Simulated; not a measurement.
Theory: DFT PBE, scalar-relativistic, plane waves, PAW. Cutoff 420 eV, Γ-centred meshes of about 0.25 Å⁻¹ or finer for metals and 0.3 Å⁻¹ for insulators (2π included), Gaussian smearing. These runs have no spin polarisation.

Temperature and zero-point effects are left out.

Two relaxed structures of ZnNi:

A.

```yaml
crystal:
  lattice:
    - [2.71338, 0.00000, 0.00000]
    - [0.00000, 2.71338, 0.00000]
    - [0.00000, 0.00000, 3.27972]
  atoms:
    - { symbol: Zn, position: [0.50000, 0.50000, 0.50000] }
    - { symbol: Ni, position: [0.00000, 0.00000, 0.00000] }
```

B.

```yaml
crystal:
  lattice:
    - [0.00000, 2.89933, 2.89933]
    - [2.89933, 0.00000, 2.89933]
    - [2.89933, 2.89933, 0.00000]
  atoms:
    - { symbol: Zn, position: [0.75000, 0.75000, 0.75000] }
    - { symbol: Zn, position: [0.50000, 0.50000, 0.50000] }
    - { symbol: Ni, position: [0.00000, 0.00000, 0.00000] }
    - { symbol: Ni, position: [0.25000, 0.25000, 0.25000] }
```

Question: Which form is favoured at zero pressure, and by what margin per atom?

Answer: A is lower, by 120 meV/atom. A has the CuAu (L1_0) type, space group P4/mmm (No. 123), 12.1 Å³/atom and no gap on its mesh; B has the NaTl (B32) type, space group Fd-3m (No. 227), 12.2 Å³/atom and no gap. Counting all near atoms (those within 1.25 times the shortest distance at each site; a plus sign parts nearer from farther groups), A has Zn 12, Ni 12 and B has Zn 8+6, Ni 8+6. Both come from trial cells of a structure search. The part of the Crystallography Open Database at hand lists ZnNi in space groups No. 123, 216, 221, among them P4/mmm; no cell here was matched to those entries.

Trial moments fell under 0.15 μB along the way in P4/mmm and Fd-3m; another start might hold them. Cells relaxed within their symmetry can be saddle points.

Run times: 4 of the runs behind this (PBE cell relaxation; inputs of 2 to 4 atoms) took 19 to 47 s of wall time each, on one thread of Arm Neoverse V1. Launch command: `dft run input.yaml --threads 1 --pin off --max-ram 2560MiB --backend cpu --events-out ev --progress --plain --runs-dir out`. The hosts were shared, so the times are rough. The program was a development build.
